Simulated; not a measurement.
EuS (NiAs-type structure)

Method: PBE, scalar-relativistic; collinear spin; PAW, 420 eV, Γ-centred 10×10×6 mesh, 0.05 eV Gaussian smearing. The datasets are the program's generated set soft_2.

```cif
data_structure
_symmetry_space_group_name_H-M 'P6_3/mmc'
_symmetry_Int_Tables_number 194
_cell_length_a 4.0845
_cell_length_b 4.0845
_cell_length_c 7.1347
_cell_angle_alpha 90.000
_cell_angle_beta 90.000
_cell_angle_gamma 120.000
_cell_volume 103.08
loop_
_atom_site_label
_atom_site_type_symbol
_atom_site_symmetry_multiplicity
_atom_site_Wyckoff_symbol
_atom_site_fract_x
_atom_site_fract_y
_atom_site_fract_z
_atom_site_occupancy
Eu1 Eu 2 a 0.00000 0.00000 0.00000 1
S1 S 2 c 0.33333 0.66667 0.25000 1
```

This is a trial structure: such lanthanide and actinide compounds mostly take the rock-salt structure.

Magnetic state: ferromagnetic, site spin moments Eu 6.77; S -0.06 μB.

The cell above was scaled in volume, and shape and atoms were relaxed at each volume within its symmetry. Energies are counted from the cell above.

The cell is relaxed to zero pressure at this level.

| V (Å³/atom) | ΔE (meV/atom) | P (GPa) | largest moment (μB) |
| --- | --- | --- | --- |
| 24.35 | 13.5 | 3.2 | 6.74 |
| 24.74 | 7.0 | 2.2 | 6.75 |
| 25.26 | 1.7 | 1.1 | 6.76 |
| 25.77 | 0.0 | 0.0 | 6.77 |
| 26.29 | ? | ? | ? |
| 26.80 | 6.0 | -1.8 | 6.79 |
| 27.57 | 17.4 | -2.9 | 6.81 |
| 28.35 | 33.7 | -3.8 | 6.82 |

(1) Fill in the withheld row.

(2) What do the points give for the equilibrium volume, the bulk modulus and its pressure derivative (third-order Birch–Murnaghan)?

Answers:

(1) ΔE (meV/atom): 1.6, P (GPa): -1.0, largest moment (μB): 6.78.

(2) V0 = 25.77 Å³/atom, B0 = 50 GPa, B0′ = 4.7.

B0·V0 = 50.1 GPa × 25.77 Å³ = 8.06 eV/atom sets the scale: near the minimum ΔE ≈ ½ B0 V0 x², with x = V/V0 − 1, and a pressure of 0.5 GPa squeezes the volume by about 1 %. At the ends of the curve: x = −5.5 % predicts 12.2 meV/atom and the run gives 13.5; x = +10.0 % predicts 40.3 meV/atom and the run gives 33.7. The lopsidedness is anharmonic: atoms resist being pushed together more than being pulled apart.

 Scalar-relativistic only: spin–orbit splittings of the heavy atoms' levels are missing. The run wasn't fully tested for a lower electronic state. Site moments are of spin, integrated over atomic spheres. The run is a metal.

Run times: 8 of the runs behind this (inputs of 4 atoms) took 29 to 60 s of wall time each (median 45 s), on 2 threads of Arm Neoverse V2. Launch command: `dft run input.yaml --threads 2 --pin off --max-ram 2662MiB --backend cpu --events-out ev --progress --plain --runs-dir out`. The hosts were shared, so the times are rough. The program was a development build.
